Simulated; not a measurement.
## Na2Te (antifluorite structure)

Computed with an electronic-structure code (plane waves, PAW, 420 eV cutoff): PBEsol, scalar-relativistic, no spin polarisation, 8×8×8 k-mesh, Gaussian smearing of 0.05 eV; PAW files: the program's generated set soft_2.

```cif
data_structure
_symmetry_space_group_name_H-M 'Fm-3m'
_symmetry_Int_Tables_number 225
_cell_length_a 7.2501
_cell_length_b 7.2501
_cell_length_c 7.2501
_cell_angle_alpha 90.000
_cell_angle_beta 90.000
_cell_angle_gamma 90.000
_cell_volume 381.10
loop_
_atom_site_label
_atom_site_type_symbol
_atom_site_symmetry_multiplicity
_atom_site_Wyckoff_symbol
_atom_site_fract_x
_atom_site_fract_y
_atom_site_fract_z
_atom_site_occupancy
Na1 Na 8 c 0.25000 0.75000 0.75000 1
Te1 Te 4 a 0.00000 0.00000 0.00000 1
```

The start was a prototype's sites filled with these elements; the Crystallography Open Database holds the compound in this structure.

Task: Which orbitals make up the states within about 0.6 eV of each band edge?

Result: Valence edge: Te 5p 98 %. Conduction edge: Na 3s 64 %, Te 5s 24 %, Te 5p 12 %. Shares are among the projected shells; the gap is 2.02 eV.

Density of states (tetrahedra, averaged over 0.3 eV; states/eV per cell of 3 atoms; energy in eV from the Fermi level; projections on Löwdin-orthogonalised atomic orbitals, summed over sites):

```
    E  total  Te 5p  Na 3s  Te 5s
-3.10   0.00   0.00   0.00   0.00
-2.80   0.85   0.61   0.23   0.00
-2.50   4.51   3.33   1.08   0.05
-2.20   1.47   1.15   0.27   0.03
-1.90   2.33   1.99   0.29   0.02
-1.60   4.46   4.19   0.16   0.01
-1.30   5.39   5.24   0.05   0.01
-1.00   0.99   0.97   0.00   0.00
-0.70   0.00   0.00   0.00   0.00
-0.40   0.00   0.00   0.00   0.00
-0.10   0.00   0.00   0.00   0.00
 0.20   0.00   0.00   0.00   0.00
 0.50   0.00   0.00   0.00   0.00
 0.80   0.00   0.00   0.00   0.00
 1.10   0.01   0.00   0.01   0.00
 1.40   0.06   0.01   0.04   0.01
 1.70   0.11   0.02   0.07   0.02
 2.00   0.30   0.04   0.12   0.04
 2.30   0.85   0.09   0.27   0.07
 2.60   1.84   0.18   0.79   0.14
 2.90   2.15   0.17   0.83   0.12
 3.20   1.46   0.09   0.54   0.05
 3.50   0.55   0.02   0.42   0.00
 3.80   2.86   0.19   1.31   0.04
 4.10   2.15   0.15   0.98   0.02
 4.40   2.01   0.10   0.74   0.01
 4.70   3.04   0.18   0.78   0.02
```

Formal charges Na⁺, Te²⁻ balance and leave closed shells on every ion, so a band insulator is expected, and the gap is 2.02 eV.

The lowest excitation takes an electron from Te back to Na, as in polar semiconductors.

Kohn–Sham gaps of semilocal functionals lie under measured ones, often by a third or more. Spin–orbit coupling, which matters for such heavy elements, is left out.

Timing: the PBEsol single point behind this (3 atoms in its input) took 1.5 s (wall time) on 4 threads (processor not recorded). The program was a development build.
